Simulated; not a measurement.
# CdSnAs2: how the settings move a single-point run

How sensitive is a single-point run of CdSnAs2 to its settings? A reference run comes first, then one run with altered input. The cell is built on a prototype (ordering on zincblende) and needn't be the phase found in nature.

Program: an electronic-structure code. Level of theory: reference: DFT, HSE06, plane waves, PAW. These are calculated values, not measurements.

1 further run of the same task is left out (it didn't finish).

## Step 1: Starting point

The structure is trigonal, space group R3m (No. 160). Conventional cell: a = 4.344 Å, b = 4.344 Å, c = 21.037 Å, α = 90.00°, β = 90.00°, γ = 120.00°. Cd (site symmetry 3m) is surrounded by 4 As at 2.58 to 2.77 Å. Sn (site symmetry 3m) has 4 As at 2.56 to 2.73 Å as nearest neighbours. As (site symmetry 3m) is surrounded by 1 Sn at 2.56 Å and 3 Cd at 2.58 Å. Around As (site symmetry 3m) lie 3 Sn at 2.73 Å and 1 Cd at 2.77 Å.

Structure file:

```xyz
4
Lattice="2.1722 1.2541 7.0125 -2.1722 1.2541 7.0125 0.0000 -2.5082 7.0125" Properties=species:S:1:pos:R:3 pbc="T T T"
Cd    2.1722    1.2541    7.1961
Sn    0.0000    0.0000   10.3660
As    0.0000    0.0000    7.8100
As    0.0000    0.0000   18.4559
```

## Step 2: Reference

Contents of input.yaml:

```yaml
crystal:
  lattice:
    - [2.1721968686, 1.2541184468, 7.0124900895]
    - [-2.1721968686, 1.2541184468, 7.0124900895]
    - [0.0, -2.5082368936, 7.0124900895]
  atoms:
    - { symbol: Cd, position: [1.0087300944, 0.0087300944, 0.0087300944] }
    - { symbol: Sn, position: [0.4927408475, 0.4927408475, 0.4927408475] }
    - { symbol: As, position: [0.3712437285, 0.3712437285, 0.3712437285] }
    - { symbol: As, position: [0.8772853297, 0.8772853297, 0.8772853297] }
kpoints:
  mp_grid: { grid: [4, 4, 4] }
hamiltonian:
  xc: hse06
scf:
  occupations: { method: fermi_dirac, width: 0.02 }
  n_extra_bands: 5
output:
  forces: true
  stress: true
  eigenvalues: true
```

Run with:

```
dft run input.yaml --threads 4 --pin off --max-ram 3686MiB --backend cpu --events-out ev --progress --plain --runs-dir out
```

What it wrote, shortened:

```text
Warning: output.stress: scf.convergence.dr2_threshold = 1e-7 eV (the SCF's general default) is looser than the 4e-10 eV advised for a printed stress (1e-10 eV for each atom of the cell: 4). What an SCF threshold leaves in a stress goes as its square root, and in the free energy as the [...]
Warning: output.stress: scf.exx.energy_threshold = 1e-6 eV is looser than the 4e-8 eV advised for a stress under a hybrid functional (1e-8 eV for each atom of the cell: 4). Every SCF of the exchange loop can meet its threshold on dr2 while the loop round them stops early: no threshold on [...]
Warning: RAYON_NUM_THREADS=4 ignored (pool sized by the plan → 4); use --threads N
[...]
scf.n_extra_bands = 5 over 32 filled bands (N_el = 64.0): the run solves 37 bands
[...]
Pseudopotentials: kind: paw
Pseudopotential: Cd, paw, valence charge 20, recommended cutoff 420 eV (normal), Cd.paw
Pseudopotential: Sn, paw, valence charge 14, recommended cutoff 420 eV (normal), Sn.paw
Pseudopotential: As, paw, valence charge 15, recommended cutoff 420 eV (normal), As.paw
Functional definition: HSE06
[...]
Crystal: 4 atoms, lattice volume = 114.620 Å³
Basis set: ecut = 420 eV, 2255 PW (Γ), FFT grids on a1−a3, a2−a3, a3, exchange–correlation on 60×60×100 points (8 copies of the dense FFT grid, shifted against one another)
Bands: 37, of which v1, the nominal top of the filled ones, is band 32 counted from 1 (31 counted from 0)
Symmetry: 6 space group operations
Space group: R3m (ITA 160), of the structure as read, at distance tolerance 4.9e-5 Å
k-points: 13 of 64 (time reversal used)
[...]
SCF iter   1: F=—  HF=-23991.174649 eV  |F-HF|=—  |Δ(HF+E_count)|=         —  Δρ=1.42e-3  dr2=3.82e-3  ethr=1.77e-3  ⟨swp⟩=6.8  Hψ=1909  notcnv=0
[...]
Frozen-core exchange: fock
[...]
SCF 2 stopped early in 8 iterations: F = -24001.373063 eV  dr2 = 3.00e-6
[...]
hybrid outer 1: dexx = +2.468e-2 eV, tail = 1.63e-4 eV
[...]
Frozen-core exchange: fock
[...]
hybrid outer 2: dexx = +1.658e-6 eV, tail = 5.94e-8 eV, Δε = 3.31e-3 eV (about 1.07e-4 eV left of the loop's levels), ΔF = 1.15e-2 eV/Å (tail 1.75e-3)
[...]
Frozen-core exchange: fock
[...]
SCF iter   3: F=-24001.373583 eV  HF=-24001.373583 eV  |F-HF|=1.24e-10  |Δ(HF+E_count)|=  3.64e-11  Δρ=5.70e-7  dr2=2.33e-10  ethr=1.68e-12 (applied; sched 1.14e-12)  ⟨swp⟩=3.2  Hψ=953  notcnv=0  defer=2
[...]
hybrid outer 3: dexx = +1.652e-9 eV, tail = 5.74e-10 eV, Δε = 1.79e-4 eV (about 2.76e-5 eV left of the loop's levels), ΔF = 2.33e-4 eV/Å (tail 3.75e-4)
hybrid SCF converged: 3 outer / 18 inner (+12 warm-up), last move |dexx| = 1.65e-9 eV, tail = 5.74e-10 eV
Stability not checked: this state was not tested for a lower state beside it, because the functional holds exact exchange (a hybrid, or Hartree-Fock), whose exchange loop this test does not read (fock_operator; see scf.lower_state_search)
Free energy (F): -24001.373583 eV
Frozen-core exchange: fock
[...]
E sigma→0 (E₀):  -24001.372659 eV
Entropy (-TS):   -0.001847 eV (-0.462 meV/atom)
Fermi energy:    7.979493 eV
[...]
--- Forces (eV/Å), atoms counted from 1 ---
  atom   1  Cd    -0.00000000    -0.00000000    -0.03200295
  atom   2  Sn     0.00000000     0.00000000     0.14063735
  atom   3  As     0.00000000     0.00000000     0.06591653
  atom   4  As    -0.00000000     0.00000000    -0.17454571
[...]
--- Stress (GPa, compression-positive) ---
        0.374415       0.000000       0.000000
        0.000000       0.374415      -0.000000
        0.000000      -0.000000      -0.037371
  P = ⅓ Tr σ = 0.2372 GPa (2.372 kbar)
--- Band table (eV; the first three rows and the last of 13) ---
[...]
```

Run time: 1.8 min. Hardware: 4 threads of Arm Neoverse N1, shared host; peak memory 2.2 GiB.

## Step 3: Changing settings: exchange pbe, correlation pbe, coeff 0.1, omega 0.1

Changes to input.yaml since step 2:

```diff
@@ -13,3 +13,3 @@
 hamiltonian:
-  xc: hse06
+  xc: { exchange: pbe, correlation: pbe, exx: { coeff: 0.1, omega: 0.1 } }
 scf:
```

Run with:

```
dft run input.yaml --threads 4 --pin off --max-ram 3686MiB --backend cpu --events-out ev --progress --plain --runs-dir out
```

What it wrote, shortened:

```text
Warning: output.stress: scf.convergence.dr2_threshold = 1e-7 eV (the SCF's general default) is looser than the 4e-10 eV advised for a printed stress (1e-10 eV for each atom of the cell: 4). What an SCF threshold leaves in a stress goes as its square root, and in the free energy as the [...]
Warning: output.stress: scf.exx.energy_threshold = 1e-6 eV is looser than the 4e-8 eV advised for a stress under a hybrid functional (1e-8 eV for each atom of the cell: 4). Every SCF of the exchange loop can meet its threshold on dr2 while the loop round them stops early: no threshold on [...]
Warning: RAYON_NUM_THREADS=4 ignored (pool sized by the plan → 4); use --threads N
[...]
scf.n_extra_bands = 5 over 32 filled bands (N_el = 64.0): the run solves 37 bands
[...]
Pseudopotentials: kind: paw
Pseudopotential: Cd, paw, valence charge 20, recommended cutoff 420 eV (normal), Cd.paw
Pseudopotential: Sn, paw, valence charge 14, recommended cutoff 420 eV (normal), Sn.paw
Pseudopotential: As, paw, valence charge 15, recommended cutoff 420 eV (normal), As.paw
Functional definition: unnamed
[...]
Crystal: 4 atoms, lattice volume = 114.620 Å³
[...]
SCF iter   5: F=-23995.225138 eV  HF=-23995.225138 eV  |F-HF|=8.00e-10  |Δ(HF+E_count)|=  6.84e-10  Δρ=6.73e-7  dr2=2.10e-9  ethr=1.39e-11  ⟨swp⟩=3.3  Hψ=1097  notcnv=0  defer=3
[...]
hybrid outer 2: dexx = +2.077e-8 eV, tail = 6.31e-9 eV, Δε = 7.54e-4 eV (about 4.28e-5 eV left of the loop's levels), ΔF = 2.45e-3 eV/Å (tail 3.87e-4)
hybrid SCF converged: 2 outer / 12 inner (+12 warm-up), last move |dexx| = 2.08e-8 eV, tail = 6.31e-9 eV
Stability not checked: this state was not tested for a lower state beside it, because the functional holds exact exchange (a hybrid, or Hartree-Fock), whose exchange loop this test does not read (fock_operator; see scf.lower_state_search)
Free energy (F): -23995.225138 eV
Frozen-core exchange: fock
[...]
E sigma→0 (E₀):  -23995.224265 eV
Entropy (-TS):   -0.001747 eV (-0.437 meV/atom)
Fermi energy:    8.123640 eV
[...]
--- Forces (eV/Å), atoms counted from 1 ---
  atom   1  Cd    -0.00000000    -0.00000000    -0.06585507
  atom   2  Sn     0.00000000     0.00000000     0.29797385
  atom   3  As     0.00000000     0.00000000    -0.07612188
  atom   4  As    -0.00000000    -0.00000000    -0.15598319
[...]
--- Stress (GPa, compression-positive) ---
        1.338375       0.000000       0.000000
        0.000000       1.338375      -0.000000
        0.000000      -0.000000       0.968090
  P = ⅓ Tr σ = 1.2149 GPa (12.149 kbar)
--- Band table (eV; the first three rows and the last of 13) ---
[...]
```

Run time: 92 s. Hardware: 4 threads of Arm Neoverse N1, shared host; peak memory 2.2 GiB.

After a change of functional the difference of the totals has no physical meaning; the pressure goes from 0.2 to 1.2 GPa and the largest force goes from 0.17 to 0.30 eV/Å. At this fixed cell a higher pressure means that this functional prefers a larger volume than the reference.

## Step 4: Side by side

```csv
run,ending,energy change,pressure (GPa),gap (eV),force (eV/Å),cycles,time
reference,converged,-,0.2,0.00,0.17,30,1.8 min
"1: exchange pbe, correlation pbe, coeff 0.1, omega 0.1",converged,not comparable,1.2,0.00,0.30,24,92 s
```

Residual by cycle in the longest SCF loop of each run; runs are numbered as in the table. The quantity is the density residual dr2, in eV.

```csv
cycle,reference,run 1
1,0.00382,0.00291
2,8.3e-4,7.7e-4
3,1.9e-4,1.3e-4
4,4.6e-5,4.4e-5
5,1.8e-5,1.4e-5
6,3.3e-6,3.1e-6
7,1.1e-6,1.2e-6
8,1.9e-7,2.6e-7
9,4.6e-8,2.8e-8
10,7.8e-9,5.5e-9
11,1.5e-9,1.5e-9
12,2.6e-10,2.5e-10
```

A change of functional puts the total energy on another scale; the pressure goes from 0.2 to 1.2 GPa and the largest force goes from 0.17 to 0.30 eV/Å. At this fixed cell a higher pressure means that this functional prefers a larger volume than the reference.
